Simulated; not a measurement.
input.yaml

```yaml
crystal:
  lattice:
    - [-1.7375111484, 1.7375111484, 1.7375111484]
    - [1.7375111484, -1.7375111484, 1.7375111484]
    - [1.7375111484, 1.7375111484, -1.7375111484]
  atoms:
    - { symbol: As, position: [0.0, 0.0, 0.0] }
hamiltonian:
  xc: rpbe
  pseudopotentials:
    kind: paw
    paw:
      As: "pseudopotentials/As.paw"
basis:
  ecutwfc: 420
  fft_grid_basis: typed
kpoints:
  mp_grid: { grid: [15, 15, 15], shift: [0, 0, 0] }
magnetization:
  spin_polarized: false
scf:
  occupations: { method: fermi_dirac, width: 0.1 }
  lower_state_search: "off"
output:
  stress: true
```

Output

```
Engine: dft, x86_64-unknown-linux-gnu
Pseudopotentials: kind: paw
Pseudopotential: As, paw, valence charge 15, recommended cutoff 420 eV (normal) 
Functional definition: RPBE
  parameter kappa = 0.804
  parameter beta = 0.06672455060314922
  exchange = rpbe_x(kappa = kappa, mu = beta*pi^2/3)
  correlation = pbe_c(beta = beta)
Crystal: 1 atoms, lattice volume = 20.982 Å³
Basis set: ecut = 420 eV, 381 PW (Γ)
Bands: 12, of which v1, the nominal top of the filled ones, is band 8 counted from 1 (7 counted from 0)
Symmetry: 48 space group operations
Space group: Im-3m (ITA 229), of the structure as read, at distance tolerance 2.8e-5 Å
k-points: 120 of 3375
Non-local potential: As, projectors of the file, l = 0: 2, l = 1: 2, l = 2: 3, l = 3: 1
PAW form: soft (Blöchl's): semilocal exchange-correlation on the pseudo side does not see the compensation charge
PAW frozen core: As, regenerated for the run's functional, and the local potential with it (the file was generated under x = pbe(κ = 0.804, μ = 0.2195149727645171), c = pbe(β = 0.06672455060314922))
PAW one-centre angular grid: As, 590 points (default); XC on 64 Gauss nodes
Initial density: superposition of atomic densities (neutral atoms: chi_scale 0, normalization atom), corrected by the library's trained network
Initial wavefunctions: pseudopotential atomic-orbital guess
Functional: x = rpbe, c = pbe(β = 0.06672455060314922)
SCF iter   1: F=—  HF=-4861.484917 eV  |F-HF|=—  |Δ(HF+E_count)|=         —  Δρ=1.50e-3  dr2=1.83e-4  ethr=1.77e-3  ⟨swp⟩=5.0  Hψ=8572  notcnv=0
SCF iter   2: F=—  HF=-4861.484805 eV  |F-HF|=—  |Δ(HF+E_count)|=   1.12e-4  Δρ=1.04e-3  dr2=1.57e-4  ethr=1.22e-6  ⟨swp⟩=2.1  Hψ=3236  notcnv=0
SCF iter   3: F=—  HF=-4861.484835 eV  |F-HF|=—  |Δ(HF+E_count)|=   2.99e-5  Δρ=5.66e-4  dr2=5.70e-5  ethr=1.05e-6  ⟨swp⟩=1.0  Hψ=1424  notcnv=0
SCF iter   4: F=—  HF=-4861.484838 eV  |F-HF|=—  |Δ(HF+E_count)|=   2.84e-6  Δρ=1.04e-4  dr2=1.22e-6  ethr=3.80e-7  ⟨swp⟩=2.0  Hψ=1724  notcnv=0
iter 5 did not close the SCF: its close was put off for the readings that it lacked (scf_convergence_deferred on its scf_iter line)
SCF iter   5: F=-4861.484838 eV  HF=-4861.484838 eV  |F-HF|=2.44e-8  |Δ(HF+E_count)|=   3.35e-7  Δρ=2.04e-5  dr2=9.56e-8  ethr=8.12e-9  ⟨swp⟩=3.0  Hψ=2400  notcnv=0
SCF iter   6: F=-4861.484838 eV  HF=-4861.484838 eV  |F-HF|=1.44e-9  |Δ(HF+E_count)|=   7.90e-9  Δρ=3.32e-6  dr2=9.95e-10  ethr=6.37e-10  ⟨swp⟩=2.1  Hψ=4640  notcnv=0
SCF 1 converged in 6 iterations: F = -4861.484838 eV  dr2 = 9.95e-10
SCF converged after 6 iterations
Free energy (F): -4861.484838 eV
Harris-Foulkes:  -4861.484838 eV  (|F-HF|=1.44e-9)
Internal energy: -4861.462842 eV  (E = F + TS)
E sigma→0 (E₀):  -4861.473840 eV
Entropy (-TS):   -0.021997 eV (-21.997 meV/atom)
Fermi energy:    10.925799 eV
--- Per-component energies (eV) ---
  E_band       = -226.652330
  E_kinetic    = 100.192114
  E_local      = -1536.865657  (includes V_loc(G=0)·N_el)
  E_nonlocal   = -672.572003
  E_hartree    = 862.417423
  E_xc         = -78.412145
  E_vxc        = -77.959680  (∫ρ·V_xc dr)
  E_paw        = -1839.477573  (= ΣΔE_a)
  E_vpaw       = 235.719010  (= ΣTr[D̂ρ^β])
  E_aug_tail   = 0.000007  (compensation charges beyond the density's cutoff)
  E_ewald      = -1696.510853
  E_core_change = -0.234155  (= ΣΔE_core)
  E_smearing   = -0.021997  (= −TS)
  E_closure    = -0.000000  (closes the sum)
  Σ components = -4861.484838   (vs F -4861.484838, Δ=0.00e0)
--- Stress (GPa, compression-positive) ---
       -4.857933       0.000000       0.000000
        0.000000      -4.857933       0.000000
        0.000000      -0.000000      -4.857933
  P = ⅓ Tr σ = -4.8579 GPa (-48.579 kbar)
```

The RPBE equation of state behind this took 0.78 s of wall time on 2 threads of Intel Xeon Platinum 8488C (Sapphire Rapids). The host was shared, and the program was a development build.
